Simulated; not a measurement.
An input:

```yaml
crystal:
  lattice:
    - [0.0, 3.953615471, 3.953615471]
    - [3.953615471, 0.0, 3.953615471]
    - [3.953615471, 3.953615471, 0.0]
  atoms:
    - { symbol: Cs, position: [0.0, 0.0, 0.0] }
hamiltonian:
  xc: r2scan
  pseudopotentials:
    kind: paw_fr
    paw:
      Cs: "pseudopotentials/Cs.paw"
basis:
  ecutwfc: 500
  fft_grid_basis: typed
kpoints:
  mp_grid: { grid: [7, 7, 7], shift: [0, 0, 0] }
magnetization:
  noncollinear: true
  spin_orbit: true
scf:
  occupations: { method: fermi_dirac, width: 0.1 }
```

and its output:

```
Engine: dft, x86_64-unknown-linux-gnu
Pseudopotentials: kind: paw_fr
Pseudopotential: Cs, paw_fr, valence charge 9, recommended cutoff 500 eV (meta_gga) 
Functional definition: r2SCAN
  parameter k0 = 0.174
  parameter k1 = 0.065
  parameter a1 = 4.9479
  exchange = r2scan_x(k0 = k0, k1 = k1, a1 = a1)
  correlation = r2scan_c
non-collinear run that drives no moment, with spin-orbit: no starting moment large enough to seed its density (crystal.atoms[].spin), no starting occupations that ask for one, no magnetisation constraint and no magnetic field, so the semilocal B_xc is pinned to zero
Crystal: 1 atoms, lattice volume = 123.599 Å³
Basis set: ecut = 500 eV, 3119 PW (Γ), exchange–correlation on 180×180×180 points (64 copies of the dense FFT grid, shifted against one another)
Bands: 18, of which v1, the nominal top of the filled ones, is band 9 counted from 1 (8 counted from 0)
Symmetry: 48 space group operations + 48 with time reversal
Magnetic group: BNS 225.117 (UNI 1619), of the structure as read, at distance tolerance 5.0e-5 Å
k-points: 20 of 343
Projection manifold: j_resolved (fully-relativistic pseudo-atomic orbitals)
Non-local potential: Cs, projectors of the file, l = 0: 3, l = 1: 4, l = 2: 4, l = 3: 4
PAW form: soft (Blöchl's): semilocal exchange-correlation on the pseudo side does not see the compensation charge
PAW frozen core: Cs, regenerated for the run's functional (the file was generated under x = pbe(κ = 0.804, μ = 0.2195149727645171), c = pbe(β = 0.06672455060314922))
PAW one-centre angular grid: Cs, 302 points (default); XC on 160 Gauss nodes
Initial density: superposition of atomic densities (chi_scale 0.1, normalization cell)
Initial wavefunctions: pseudopotential atomic-orbital guess
Functional: x = r2scan, c = r2scan; τ floored in thin density (d = 2e-4 eV/Å³)
iter 1 solved again at ethr=4.23e-4 eV; its pass at ethr=3.10e-3 eV (dr2=3.80e-2 eV) is discarded
SCF iter   1: F=—  HF=-5673.092357 eV  |F-HF|=—  |Δ(HF+E_count)|=         —  Δρ=3.41e-3  dr2=3.72e-2  dr2_τ=9.34e-5  dr2_m=0.00e0 (ungated)  ethr=4.23e-4  |M|=0.00e0 ∫|m|=0.00e0 μB  |m|>n=0.0e0 m-floor=0.0e0 τ_xc=0.0e0  β_m=0.30  ⟨swp⟩=1.1  Hψ=1538  notcnv=0
SCF iter   2: F=—  HF=-5673.102370 eV  |F-HF|=—  |Δ(HF+E_count)|=   1.00e-2  Δρ=1.92e-3  dr2=1.26e-2  dr2_τ=4.61e-5  dr2_m=0.00e0 (ungated)  ethr=4.13e-4  |M|=0.00e0 ∫|m|=0.00e0 μB  |m|>n=0.0e0 m-floor=0.0e0 τ_xc=0.0e0  β_m=0.49  ⟨swp⟩=3.9  Hψ=376  notcnv=0
SCF iter   3: F=—  HF=-5673.107667 eV  |F-HF|=—  |Δ(HF+E_count)|=   5.30e-3  Δρ=5.73e-4  dr2=4.60e-4  dr2_τ=6.19e-6  dr2_m=0.00e0 (ungated)  ethr=1.40e-4  |M|=0.00e0 ∫|m|=0.00e0 μB  |m|>n=0.0e0 m-floor=0.0e0 τ_xc=0.0e0  β_m=0.62  ⟨swp⟩=2.4  Hψ=357  notcnv=0
SCF iter   4: F=—  HF=-5673.108820 eV  |F-HF|=—  |Δ(HF+E_count)|=   1.15e-3  Δρ=1.99e-4  dr2=7.40e-5  dr2_τ=7.88e-7  dr2_m=0.00e0 (ungated)  ethr=5.11e-6  |M|=0.00e0 ∫|m|=0.00e0 μB  |m|>n=0.0e0 m-floor=0.0e0 τ_xc=0.0e0  β_m=0.65  ⟨swp⟩=2.0  Hψ=355  notcnv=0
SCF iter   5: F=—  HF=-5673.108798 eV  |F-HF|=—  |Δ(HF+E_count)|=   2.24e-5  Δρ=3.79e-5  dr2=1.75e-6  dr2_τ=1.28e-8  dr2_m=0.00e0 (ungated)  ethr=8.23e-7  |M|=0.00e0 ∫|m|=0.00e0 μB  |m|>n=0.0e0 m-floor=0.0e0 τ_xc=0.0e0  β_m=0.82  ⟨swp⟩=2.0  Hψ=261  notcnv=0
SCF iter   6: F=—  HF=-5673.108799 eV  |F-HF|=—  |Δ(HF+E_count)|=   1.52e-6  Δρ=7.06e-6  dr2=1.33e-7  dr2_τ=8.84e-10  dr2_m=0.00e0 (ungated)  ethr=1.95e-8  |M|=0.00e0 ∫|m|=0.00e0 μB  |m|>n=0.0e0 m-floor=0.0e0 τ_xc=0.0e0  β_m=0.82  ⟨swp⟩=2.1  Hψ=274  notcnv=0
SCF iter   7: F=-5673.108799 eV  HF=-5673.108799 eV  |F-HF|=1.85e-8  |Δ(HF+E_count)|=   7.90e-8  Δρ=1.86e-6  dr2=1.34e-8  dr2_τ=1.30e-11  dr2_m=0.00e0 (ungated)  ethr=1.11e-9  |M|=0.00e0 ∫|m|=0.00e0 μB  |m|>n=0.0e0 m-floor=0.0e0 τ_xc=0.0e0  ⟨swp⟩=2.5  Hψ=363  notcnv=0
SCF 1 converged in 7 iterations: F = -5673.108799 eV  dr2 = 1.34e-8
SCF converged after 7 iterations
Magnetization: |M| = 0.0000 μB,  M = (+0.0000, +0.0000, +0.0000) μB
Absolute magnetization: 0.0000 μB (∫|m|)
  site 0: m = (+0.0000, +0.0000, +0.0000) μB, |m| = 0.0000 μB  (R = 2.31 Å)
Free energy (F): -5673.108799 eV
Harris-Foulkes:  -5673.108799 eV  (|F-HF|=1.85e-8)
Internal energy: -5673.075679 eV  (E = F + TS)
E sigma→0 (E₀):  -5673.092239 eV
Entropy (-TS):   -0.033120 eV (-33.120 meV/atom)
Fermi energy:    2.026183 eV
--- Per-component energies (eV) ---
  E_band       = -99.835669
  E_kinetic    = 140.895429
  E_local      = -406.626891  (includes V_loc(G=0)·N_el)
  E_nonlocal   = 29.208889
  E_hartree    = 142.707788
  E_xc         = -160.798371
  E_vxc        = -135.515623  (∫ρ·V_xc dr)
  E_paw        = -5080.362152  (= ΣΔE_a)
  E_vpaw       = -20.025466  (= ΣTr[D̂ρ^β])
  E_aug_tail   = -0.000000  (compensation charges beyond the density's cutoff)
  E_vtau       = 6.812368  (kinetic-family band-sum trace: ∫τ·v_τ [+ j·A + Jᵃ·Aᵃ] dr)
  E_ewald      = -338.149442
  E_core_change = 0.049071  (= ΣΔE_core)
  E_smearing   = -0.033120  (= −TS)
  E_closure    = 0.000000  (closes the sum)
  Σ components = -5673.108799   (vs F -5673.108799, Δ=0.00e0)
```

Launched by

```sh
dft run input.yaml --threads 1 --pin off --max-ram 3584MiB --backend cpu --events-out ev --progress --plain --runs-dir out
```

On 1 thread of Intel(R) Xeon(R) Platinum 8259CL CPU @ 2.50GHz (Skylake/Cascade Lake) (shared host) this took about 28 s of wall time and 26 s of CPU time.
